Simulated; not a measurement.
Input and output for TlI: DFT, PBE, all-electron LAPW, scalar-relativistic.

The cell comes from a relaxation on PAW files under the same functional, begun from a database entry that needn't be the ground state.

Command: `dft run input.yaml --threads 1 --pin off --max-ram 2048MiB --backend cpu --events-out ev --progress --plain --runs-dir out` It took 18 s on 1 thread of Arm Neoverse V1, with other jobs on the host, peak memory 0.29 GiB.

```yaml
crystal:
  lattice:
    - [4.2854581427, 0.0, 0.0]
    - [0.0, 4.2854581427, 0.0]
    - [0.0, 0.0, 4.2854581427]
  atoms:
    - { symbol: Tl, position: [0.0, 0.0, 0.0] }
    - { symbol: I, position: [0.5, 0.5, 0.5] }
kpoints:
  mp_grid: { grid: [7, 7, 7] }
  band_path:
    path:
      - [0.0, 0.0, 0.0]
      - [0.0, 0.5, 0.0]
      - [0.5, 0.5, 0.0]
      - [0.0, 0.0, 0.0]
      - [0.5, 0.5, 0.5]
      - [0.0, 0.5, 0.0]
      - [0.5, 0.5, 0.5]
      - [0.5, 0.5, 0.0]
    npoints: 14
scf:
  occupations: { method: fermi_dirac, width: 0.02 }
hamiltonian:
  xc: pbe
  pseudopotentials: { kind: all_electron, lapw: { basis_error: 0.0005 } }
output:
  forces: true
  stress: true
  eigenvalues: true
  populations: true
```

Output:

```
Tl: projections on atomic orbitals take those of the free atom 1s2 2s2 2p6 3s2 3p6 3d10 4s2 4p6 4d10 4f14 5s2 5p6 5d10 6s2 6p1, of charge +0.00 (hamiltonian.pseudopotentials.projection_atoms)
I: projections on atomic orbitals take those of the free atom 1s2 2s2 2p6 3s2 3p6 3d10 4s2 4p6 4d10 5s2 5p5, of charge +0.00 (hamiltonian.pseudopotentials.projection_atoms)
LAPW: plane waves up to 5.872 Å⁻¹, error target 5.0e-4 eV per atom; small_component_spin mean_spin; I in spheres of 1.778 Å, 25 of its electrons in bands, Dirac shells []; Tl in spheres of 1.933 Å, 35 of its electrons in bands, Dirac shells [] (how accurate: hamiltonian.pseudopotentials.lapw.basis_error, Limitations)
Engine: dft
Pseudopotentials: kind: all_electron
Pseudopotential: Tl, LAPW, valence charge 35, lapw/all_electron/scalar/gaussian/Tl, Koelling and Harmon's equation, gaussian nucleus
Pseudopotential: I, LAPW, valence charge 25, lapw/all_electron/scalar/gaussian/I, Koelling and Harmon's equation, gaussian nucleus
Functional definition: PBE
  parameter kappa = 0.804
  parameter beta = 0.06672455060314922
  exchange = pbe_x(kappa = kappa, mu = beta*pi^2/3)
  correlation = pbe_c(beta = beta)
Crystal: 2 atoms, lattice volume = 78.703 Å³
Basis set: ecut = 131.38413624145267 eV, 257 PW (Γ), exchange–correlation at level 2
Bands: 36, of which v1, the nominal top of the filled ones, is band 30 counted from 1 (29 counted from 0)
Symmetry: 48 space group operations
Space group: Pm-3m (ITA 221), of the structure as read, at distance tolerance 4.3e-5 Å
k-points: 20 of 343
Non-local potential: Tl, projectors of the file, none
Non-local potential: I, projectors of the file, none
Initial density: superposition of atomic densities (chi_scale 0.1, normalization cell, long waves kept (reshape's long-wave potential 0.00 eV rms))
Initial wavefunctions: plane waves of lowest kinetic energy (no species holds an atomic orbital)
Functional: x = pbe(κ = 0.804, μ = 0.2195149727645171), c = pbe(β = 0.06672455060314922)
iter 1 solved again at ethr=6.36e-4 eV; its pass at ethr=1.00e-1 eV (dr2=3.82e-1 eV) is discarded
SCF iter   1: F=—  HF=-744419.554046 eV  |F-HF|=—  |Δ(HF+E_count)|=         —  Δρ=1.18e-2  dr2=3.82e-1  ethr=6.36e-4  ⟨swp⟩=2.5  Hψ=4372  notcnv=0
preconditioner: auto → Resta (q_TF=auto, 2.608 Å⁻¹)  ε∞=3.0  [insulator: Δε(μ)=2.620 eV  Ē_g=13.373 eV  σ=0.020 eV  W_gap=1.00  n_scr=26 (ndim 8)  ℏωp=18.7 eV  f_vac=0.155  D(μ)=0.00/eV (n_scr^D=0)  ε∞_Penn≈3.0]
SCF iter   2: F=—  HF=-744419.380685 eV  |F-HF|=—  |Δ(HF+E_count)|=   1.73e-1  Δρ=5.49e-3  dr2=8.83e-2  ethr=6.36e-4  ⟨swp⟩=2.1  Hψ=2126  notcnv=0
SCF iter   3: F=—  HF=-744419.368862 eV  |F-HF|=—  |Δ(HF+E_count)|=   1.18e-2  Δρ=3.00e-3  dr2=2.73e-2  ethr=1.47e-4  ⟨swp⟩=2.0  Hψ=2252  notcnv=0
iter 4 solved again at ethr=1.53e-6 eV; its pass at ethr=4.54e-5 eV (dr2=9.18e-4 eV) is discarded
SCF iter   4: F=—  HF=-744419.370116 eV  |F-HF|=—  |Δ(HF+E_count)|=         —  Δρ=6.53e-4  dr2=9.18e-4  ethr=1.53e-6  ⟨swp⟩=2.0  Hψ=3705  notcnv=0
the basis was enlarged: its passes take 95.5 KiB over the memory plan, 1 of 1 planned eigensolver slots
SCF iter   5: F=—  HF=-744419.369936 eV  |F-HF|=—  |Δ(HF+E_count)|=   1.80e-4  Δρ=1.95e-4  dr2=3.32e-5  ethr=1.53e-6  ⟨swp⟩=3.0  Hψ=2231  notcnv=0
SCF iter   6: F=—  HF=-744419.369888 eV  |F-HF|=—  |Δ(HF+E_count)|=   4.83e-5  Δρ=8.99e-5  dr2=8.09e-6  ethr=5.54e-8  ⟨swp⟩=3.0  Hψ=2217  notcnv=0
SCF iter   7: F=—  HF=-744419.369901 eV  |F-HF|=—  |Δ(HF+E_count)|=   1.28e-5  Δρ=3.66e-5  dr2=1.28e-6  ethr=1.35e-8  ⟨swp⟩=3.0  Hψ=2215  notcnv=0
SCF iter   8: F=—  HF=-744419.369903 eV  |F-HF|=—  |Δ(HF+E_count)|=   2.37e-6  Δρ=8.88e-6  dr2=1.01e-7  ethr=2.14e-9  ⟨swp⟩=3.0  Hψ=2225  notcnv=0
SCF iter   9: F=-744419.369903 eV  HF=-744419.369903 eV  |F-HF|=4.42e-9  |Δ(HF+E_count)|=   1.12e-7  Δρ=2.33e-6  dr2=7.34e-9  ethr=1.68e-10  ⟨swp⟩=3.0  Hψ=2229  notcnv=0
SCF 1 converged in 9 iterations: F = -744419.369903 eV  dr2 = 7.34e-9
NSCF: frozen V_eff on 99 k-points
SCF converged after 9 iterations
Free energy (F): -744419.369903 eV
Harris-Foulkes:  -744419.369903 eV  (|F-HF|=4.42e-9)
Internal energy: -744419.369903 eV  (E = F + TS)
E sigma→0 (E₀):  -744419.369903 eV
Fermi energy:    9.142772 eV
--- Per-component energies (eV) ---
  E_band       = -3356.139719
  E_kinetic    = 837489.748279
  E_xc         = -15296.691160
  E_electrostatic = -1566612.427022  (all electrons and nuclei)
  E_smearing   = -0.000000  (= −TS)
  E_closure    = 0.000000  (closes the sum)
  E_atoms      = -744414.380381  (free atoms, spherical and without spin; not in F)
  Σ components = -744419.369903   (vs F -744419.369903, Δ=0.00e0)
  Basis errors (estimates in eV, not in F): energy 1.6e-4 per atom: plane waves 1.3e-4 (9.8e-5 summed), levels above the bands 1.7e-182, relativity 2.8e-9, radial functions 2.2e-5, core shells 7.0e-11; eigenvalues (radial functions only) 1.1e-4; not estimated: angular momenta, meshes, grids; target (lapw.basis_error) 5.0e-4; muffin-tin radii I 1.778 Å, Tl 1.933 Å
--- Forces (eV/Å), atoms counted from 1 ---
  atom   1  Tl    -0.00000000     0.00000000    -0.00000000
  atom   2  I     -0.00000000     0.00000000    -0.00000000
  max |Σ_I F_I| component: 2.01e-30 eV/Å
--- Stress (GPa, compression-positive) ---
        0.001677       0.000000       0.000000
        0.000000       0.001677       0.000000
        0.000000       0.000000       0.001677
  P = ⅓ Tr σ = 0.0017 GPa (0.017 kbar)
--- Band table (eV; the first three rows and the last of 20) ---
  k-point 0: bands = ["-165.5990", "-117.3105", "-112.5900", "-112.5900", "-112.5900", "-100.6241", "-100.6241", "-100.6241", "-100.6232", "-100.6232", "-100.6232", "-100.6220", "-62.5509", "-62.5509", "-62.5509", "-35.3825", "-35.3825", "-35.3825", "-35.3823", "-35.3823", "-3.3322", "-2.1130", "-2.1130", "-2.0243", "-2.0243", "-2.0243", "3.7172", "7.3280", "7.3280", "7.3280", "14.0696", "14.0696", "14.3915", "14.3915", "14.3915", "17.6709"]
  k-point 1: bands = ["-165.5990", "-117.3105", "-112.5900", "-112.5900", "-112.5900", "-100.6241", "-100.6241", "-100.6241", "-100.6232", "-100.6232", "-100.6232", "-100.6220", "-62.5509", "-62.5509", "-62.5509", "-35.3825", "-35.3825", "-35.3825", "-35.3823", "-35.3822", "-3.2815", "-2.1122", "-2.0998", "-2.0301", "-2.0301", "-2.0239", "3.5574", "7.3484", "7.4160", "7.4160", "13.0478", "14.0946", "14.0946", "14.1883", "15.1006", "18.6476"]
  k-point 2: bands = ["-165.5990", "-117.3105", "-112.5900", "-112.5900", "-112.5900", "-100.6241", "-100.6241", "-100.6241", "-100.6232", "-100.6232", "-100.6232", "-100.6220", "-62.5509", "-62.5509", "-62.5509", "-35.3826", "-35.3826", "-35.3825", "-35.3822", "-35.3820", "-3.1607", "-2.1102", "-2.0703", "-2.0430", "-2.0430", "-2.0228", "3.1864", "7.5477", "7.6322", "7.6322", "11.4797", "13.4457", "13.4457", "14.5234", "16.8632", "18.1563"]
  k-point 19: bands = ["-165.5990", "-117.3105", "-112.5900", "-112.5900", "-112.5900", "-100.6241", "-100.6241", "-100.6241", "-100.6232", "-100.6232", "-100.6232", "-100.6220", "-62.5509", "-62.5509", "-62.5509", "-35.3827", "-35.3827", "-35.3827", "-35.3816", "-35.3816", "-2.7331", "-2.0864", "-2.0864", "-2.0455", "-2.0007", "-2.0007", "4.5520", "6.4924", "6.5803", "6.5803", "10.1927", "10.1927", "10.6362", "19.3324", "19.8030", "19.8030"]
--- Löwdin populations: 2 sites ---
  site symbol       q [e]
     0     Tl     80.8641
     1      I     53.1111
  spilling = 0.000185 (of n_electrons = 134.000000)
```

populations.tsv:

```
# site	symbol	l	j	q
# orbitals = lowdin
# n_electrons = 134.000000
# spilling = 0.000185
# projection_atom_Tl: 1s2 2s2 2p6 3s2 3p6 3d10 4s2 4p6 4d10 4f14 5s2 5p6 5d10 6s2 6p1
# projection_atom_I: 1s2 2s2 2p6 3s2 3p6 3d10 4s2 4p6 4d10 5s2 5p5
0	Tl	0_1S	-	2.000000
0	Tl	0_2S	-	1.999999
0	Tl	0_3S	-	1.999981
0	Tl	0_4S	-	1.999825
0	Tl	0_5S	-	1.997936
0	Tl	0_6S	-	1.936120
0	Tl	1_2P	-	6.000000
0	Tl	1_3P	-	6.000000
0	Tl	1_4P	-	5.999989
0	Tl	1_5P	-	5.998994
0	Tl	1_6P	-	0.934320
0	Tl	2_3D	-	10.000000
0	Tl	2_4D	-	10.000000
0	Tl	2_5D	-	9.996965
0	Tl	3_4F	-	14.000000
1	I	0_1S	-	1.999999
1	I	0_2S	-	1.999974
1	I	0_3S	-	1.999629
1	I	0_4S	-	1.995515
1	I	0_5S	-	1.883075
1	I	1_2P	-	6.000000
1	I	1_3P	-	5.999989
1	I	1_4P	-	5.999001
1	I	1_5P	-	5.234434
1	I	2_3D	-	10.000000
1	I	2_4D	-	9.999512
```

Next run (cell and atoms relaxed), as changes to the input before:

```diff
   mp_grid: { grid: [7, 7, 7] }
-  band_path:
-    path:
-      - [0.0, 0.0, 0.0]
-      - [0.0, 0.5, 0.0]
-      - [0.5, 0.5, 0.0]
-      - [0.0, 0.0, 0.0]
-      - [0.5, 0.5, 0.5]
-      - [0.0, 0.5, 0.0]
-      - [0.5, 0.5, 0.5]
-      - [0.5, 0.5, 0.0]
-    npoints: 14
 scf:
   eigenvalues: true
-  populations: true
+relax:
+  f_tol: 0.005
+  max_steps: 12
+  cell: {}
```

Command: `dft run input.yaml --threads 1 --pin off --max-ram 2048MiB --backend cpu --events-out ev --progress --plain --runs-dir out` It took 11 s on 1 thread of Arm Neoverse V1, on a shared host, peak memory 0.29 GiB.

Results part of the output:

```
basis re-selected at this cell: Δ(F+E_penalty+E_count) = -1.863e-9 eV, ΔP = +0.000 GPa vs the last step (what re-selecting the basis moved, after the strain that the cell walked since its last selection, with what the two solves' SCF thresholds leave and, on support functions, any second-order correction that the steps lacked; it is no measure of the basis error at this ecutwfc). This SCF's stress stands 1.79e-3 GPa from its target on what of the cell is left free (relax.cell.stress_tol is 5.00e-2 GPa) and its largest allowed force component is 6.25e-31 eV/Å (relax.f_tol is 5.00e-3 eV/Å): within both
SCF converged after 2 iterations
Free energy (F): -744419.369875 eV
Harris-Foulkes:  -744419.369875 eV  (|F-HF|=1.75e-9)
Internal energy: -744419.369875 eV  (E = F + TS)
E sigma→0 (E₀):  -744419.369875 eV
Fermi energy:    9.142755 eV
--- Per-component energies (eV) ---
  E_band       = -3356.140278
  E_kinetic    = 837489.738062
  E_xc         = -15296.690961
  E_electrostatic = -1566612.416976  (all electrons and nuclei)
  E_smearing   = -0.000000  (= −TS)
  E_closure    = 0.000000  (closes the sum)
  E_atoms      = -744414.380381  (free atoms, spherical and without spin; not in F)
  Σ components = -744419.369875   (vs F -744419.369875, Δ=0.00e0)
  Basis errors (estimates in eV, not in F): energy 1.7e-4 per atom: plane waves 1.6e-4 (7.9e-5 summed), levels above the bands 1.7e-182, relativity 2.3e-9, radial functions 1.3e-5, core shells 2.4e-10; eigenvalues (radial functions only) 3.1e-6; not estimated: angular momenta, meshes, grids; target (lapw.basis_error) 5.0e-4; muffin-tin radii I 1.729 Å, Tl 1.871 Å
[... lines left out ...]
        0.000000       0.001790       0.000000
        0.000000       0.000000       0.001790
  P = ⅓ Tr σ = 0.0018 GPa (0.018 kbar)
--- Band table (eV; the first three rows and the last of 20) ---
  k-point 0: bands = ["-165.5990", "-117.3105", "-112.5900", "-112.5900", "-112.5900", "-100.6240", "-100.6240", "-100.6240", "-100.6231", "-100.6231", "-100.6231", "-100.6220", "-62.5509", "-62.5509", "-62.5509", "-35.3826", "-35.3826", "-35.3826", "-35.3823", "-35.3823", "-3.3323", "-2.1130", "-2.1130", "-2.0243", "-2.0243", "-2.0243", "3.7172", "7.3280", "7.3280", "7.3280", "14.0695", "14.0695", "14.3915", "14.3915", "14.3915", "17.6709"]
  k-point 1: bands = ["-165.5990", "-117.3105", "-112.5900", "-112.5900", "-112.5900", "-100.6240", "-100.6240", "-100.6240", "-100.6231", "-100.6231", "-100.6231", "-100.6220", "-62.5509", "-62.5509", "-62.5509", "-35.3826", "-35.3826", "-35.3826", "-35.3823", "-35.3822", "-3.2815", "-2.1122", "-2.0998", "-2.0301", "-2.0301", "-2.0239", "3.5574", "7.3483", "7.4160", "7.4160", "13.0478", "14.0946", "14.0946", "14.1883", "15.1006", "18.6475"]
  k-point 2: bands = ["-165.5990", "-117.3105", "-112.5900", "-112.5900", "-112.5900", "-100.6240", "-100.6240", "-100.6240", "-100.6231", "-100.6231", "-100.6231", "-100.6220", "-62.5509", "-62.5509", "-62.5509", "-35.3826", "-35.3826", "-35.3826", "-35.3823", "-35.3820", "-3.1608", "-2.1102", "-2.0703", "-2.0430", "-2.0430", "-2.0228", "3.1864", "7.5477", "7.6322", "7.6322", "11.4797", "13.4457", "13.4457", "14.5234", "16.8632", "18.1561"]
  k-point 19: bands = ["-165.5990", "-117.3105", "-112.5900", "-112.5900", "-112.5900", "-100.6240", "-100.6240", "-100.6240", "-100.6231", "-100.6231", "-100.6231", "-100.6220", "-62.5509", "-62.5509", "-62.5509", "-35.3828", "-35.3828", "-35.3828", "-35.3816", "-35.3816", "-2.7331", "-2.0864", "-2.0864", "-2.0455", "-2.0007", "-2.0007", "4.5520", "6.4924", "6.5803", "6.5803", "10.1926", "10.1926", "10.6362", "19.3323", "19.8029", "19.8029"]
--- Relaxed structure (1 steps of the walk, 1 accepted, 1 SCFs on fresh bases) ---
  F+E_penalty+E_count = -744419.36987451 eV   max|allowed force component| = 6.245e-31 eV/Å   (the final SCF, on the basis selected at the relaxed cell)
  cell:  # Å, volume = 78.7031 Å³
    - [4.2854581427, 0.0, 0.0]
    - [0.0, 4.2854581427, 0.0]
    - [0.0, 0.0, 4.2854581427]
  atoms:
    - { symbol: Tl, position: [0.0, 0.0, 0.0] }
    - { symbol: I, position: [0.5, 0.5, 0.5] }
```

Next run (no relativity), as changes to the input before:

```diff
   mp_grid: { grid: [7, 7, 7] }
+  band_path:
+    path:
+      - [0.0, 0.0, 0.0]
+      - [0.0, 0.5, 0.0]
+      - [0.5, 0.5, 0.0]
+      - [0.0, 0.0, 0.0]
+      - [0.5, 0.5, 0.5]
+      - [0.0, 0.5, 0.0]
+      - [0.5, 0.5, 0.5]
+      - [0.5, 0.5, 0.0]
+    npoints: 8
 scf:
   xc: pbe
-  pseudopotentials: { kind: all_electron, lapw: { basis_error: 0.0005 } }
+  pseudopotentials:
+    kind: all_electron
+    lapw: { basis_error: 0.0005 }
+    relativity: none
 output:
   eigenvalues: true
-relax:
-  f_tol: 0.005
-  max_steps: 12
-  cell: {}
+  populations: true
```

Command: `dft run input.yaml --threads 1 --pin off --max-ram 2048MiB --backend cpu --events-out ev --progress --plain --runs-dir out` It took 12 s on 1 thread of Arm Neoverse V1, on a shared host, peak memory 0.28 GiB.

Results part of the output:

```
SCF 1 converged in 8 iterations: F = -704387.476099 eV  dr2 = 2.82e-8
NSCF: frozen V_eff on 57 k-points
SCF converged after 8 iterations
Free energy (F): -704387.476099 eV
Harris-Foulkes:  -704387.476099 eV  (|F-HF|=2.93e-8)
Internal energy: -704387.476099 eV  (E = F + TS)
E sigma→0 (E₀):  -704387.476099 eV
Fermi energy:    10.019909 eV
--- Per-component energies (eV) ---
  E_band       = -3475.442304
  E_kinetic    = 704196.626047
  E_xc         = -14474.549527
  E_electrostatic = -1394109.552619  (all electrons and nuclei)
  E_smearing   = -0.000000  (= −TS)
  E_closure    = 0.000000  (closes the sum)
  E_atoms      = -704382.631060  (free atoms, spherical and without spin; not in F)
  Σ components = -704387.476099   (vs F -704387.476099, Δ=0.00e0)
  Basis errors (estimates in eV, not in F): energy 1.5e-4 per atom: plane waves 1.3e-4 (9.6e-5 summed), levels above the bands 5.2e-171, relativity 0.0e0, radial functions 2.3e-5, core shells 5.7e-11; eigenvalues (radial functions only) 5.3e-6; not estimated: angular momenta, meshes, grids; target (lapw.basis_error) 5.0e-4; muffin-tin radii I 1.777 Å, Tl 1.935 Å
--- Forces (eV/Å), atoms counted from 1 ---
  atom   1  Tl     0.00000000     0.00000000     0.00000000
  atom   2  I      0.00000000    -0.00000000     0.00000000
  max |Σ_I F_I| component: 1.01e-30 eV/Å
--- Stress (GPa, compression-positive) ---
        0.897265      -0.000000       0.000000
       -0.000000       0.897265       0.000000
        0.000000       0.000000       0.897265
  P = ⅓ Tr σ = 0.8973 GPa (8.973 kbar)
--- Band table (eV; the first three rows and the last of 20) ---
  k-point 0: bands = ["-151.5834", "-117.0413", "-117.0413", "-117.0413", "-117.0406", "-117.0406", "-117.0406", "-117.0396", "-109.3337", "-109.3337", "-109.3337", "-89.4855", "-56.4699", "-56.4699", "-56.4699", "-37.3585", "-37.3585", "-37.3583", "-37.3583", "-37.3583", "-4.1533", "-4.1533", "-4.0867", "-4.0867", "-4.0867", "-1.7083", "6.4098", "7.6708", "7.6708", "7.6708", "14.0204", "14.0204", "15.0145", "15.0145", "15.0145", "19.6240"]
  k-point 1: bands = ["-151.5834", "-117.0413", "-117.0413", "-117.0413", "-117.0406", "-117.0406", "-117.0406", "-117.0396", "-109.3337", "-109.3337", "-109.3337", "-89.4855", "-56.4699", "-56.4699", "-56.4699", "-37.3585", "-37.3584", "-37.3583", "-37.3583", "-37.3583", "-4.1528", "-4.1433", "-4.0905", "-4.0905", "-4.0864", "-1.6457", "5.8577", "7.7580", "7.7580", "8.0822", "13.6184", "14.1481", "14.6604", "14.6604", "15.3679", "19.4275"]
  k-point 2: bands = ["-151.5834", "-117.0413", "-117.0413", "-117.0413", "-117.0406", "-117.0406", "-117.0406", "-117.0396", "-109.3337", "-109.3337", "-109.3337", "-89.4855", "-56.4700", "-56.4699", "-56.4699", "-37.3585", "-37.3583", "-37.3583", "-37.3583", "-37.3583", "-4.1516", "-4.1207", "-4.0989", "-4.0989", "-4.0857", "-1.4941", "5.0122", "7.9729", "7.9729", "8.7796", "12.3145", "13.9185", "13.9185", "14.5141", "17.0534", "18.0126"]
  k-point 19: bands = ["-151.5834", "-117.0413", "-117.0413", "-117.0413", "-117.0406", "-117.0406", "-117.0406", "-117.0396", "-109.3337", "-109.3337", "-109.3337", "-89.4855", "-56.4700", "-56.4700", "-56.4700", "-37.3584", "-37.3584", "-37.3584", "-37.3579", "-37.3579", "-4.1296", "-4.1262", "-4.1262", "-4.0711", "-4.0711", "-0.8612", "6.6333", "6.8536", "6.8536", "7.8307", "10.4586", "10.4586", "11.0490", "19.5822", "19.9448", "19.9448"]
--- Löwdin populations: 2 sites ---
  site symbol       q [e]
     0     Tl     80.8865
     1      I     53.0725
  spilling = 0.000306 (of n_electrons = 134.000000)
```
